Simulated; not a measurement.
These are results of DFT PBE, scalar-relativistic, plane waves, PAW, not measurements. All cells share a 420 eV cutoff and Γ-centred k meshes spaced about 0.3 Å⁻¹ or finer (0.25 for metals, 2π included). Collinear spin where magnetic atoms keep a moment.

Temperature and zero-point effects are left out.

Two forms of ScF6 were relaxed alike.

1. (ferromagnetic moments up to 0.4 μB)

```cif
data_structure
_symmetry_space_group_name_H-M 'P4/mmm'
_symmetry_Int_Tables_number 123
_cell_length_a 4.1000
_cell_length_b 4.1000
_cell_length_c 6.3517
_cell_angle_alpha 90.000
_cell_angle_beta 90.000
_cell_angle_gamma 90.000
_cell_volume 106.77
loop_
_atom_site_label
_atom_site_type_symbol
_atom_site_symmetry_multiplicity
_atom_site_Wyckoff_symbol
_atom_site_fract_x
_atom_site_fract_y
_atom_site_fract_z
_atom_site_occupancy
Sc1 Sc 1 a 0.00000 0.00000 0.00000 1
F1 F 2 h 0.50000 0.50000 0.60995 1
F2 F 2 g 0.00000 0.00000 0.68603 1
F3 F 2 f 0.00000 0.50000 0.00000 1
```

2. (ferromagnetic moments up to 0.5 μB)

```cif
data_structure
_symmetry_space_group_name_H-M 'P-1'
_symmetry_Int_Tables_number 2
_cell_length_a 3.2283
_cell_length_b 4.8003
_cell_length_c 8.2238
_cell_angle_alpha 95.556
_cell_angle_beta 93.840
_cell_angle_gamma 90.181
_cell_volume 126.56
loop_
_atom_site_label
_atom_site_type_symbol
_atom_site_symmetry_multiplicity
_atom_site_Wyckoff_symbol
_atom_site_fract_x
_atom_site_fract_y
_atom_site_fract_z
_atom_site_occupancy
Sc1 Sc 1 f 0.50000 0.00000 0.50000 1
F1 F 2 i 0.00790 0.55737 0.92415 1
F2 F 2 i 0.02456 0.93816 0.64548 1
F3 F 2 i 0.52084 0.41224 0.60332 1
```

Problem. Which form is favoured at zero pressure, and by what margin per atom?

Solution. Cell 2 is lower, by 37 meV/atom. Cell 1 has space group P4/mmm (No. 123), 15.3 Å³/atom and no gap on its mesh; cell 2 has space group P-1 (No. 2), 18.1 Å³/atom and a gap of 0.71 eV. Counting F atoms around Sc (those within 1.25 times the shortest such distance or 1.15 times the sum of covalent radii, 1.27 where that leaves under three), cell 1 and cell 2 both have Sc 6. Cell 1 and cell 2 both hold F–F pairs. Both come from trial cells of a structure search, whose lowest cell (P-1, 17.9 Å³/atom) lies 97 meV/atom below the lower of the two.

No dispersion correction is applied, so the spacing and binding between layers, chains or molecules are poorly described (P4/mmm, P-1), and this can change margins and order among such cells. Kohn–Sham gaps at this level usually fall short of measured ones. The magnetic state reached may not be the lowest. With atoms moved at random, cell 2 came back. Cell 1 had no clear such test and can be a saddle point. Some candidate types were left out of the draw beforehand, so a known form may be missing.

Time and hardware: 3 of the runs behind this (PBE cell relaxation; inputs of 7 to 14 atoms) took 36 s to 2.3 min of wall time each, on 1 to 4 threads of AMD EPYC 9R45 (Zen 5). Launch command of the longest: `dft run input.yaml --threads 4 --pin off --max-ram 10240MiB --backend cpu --events-out ev --progress --plain --runs-dir out`. The hosts were shared with other jobs. The program was a development build.
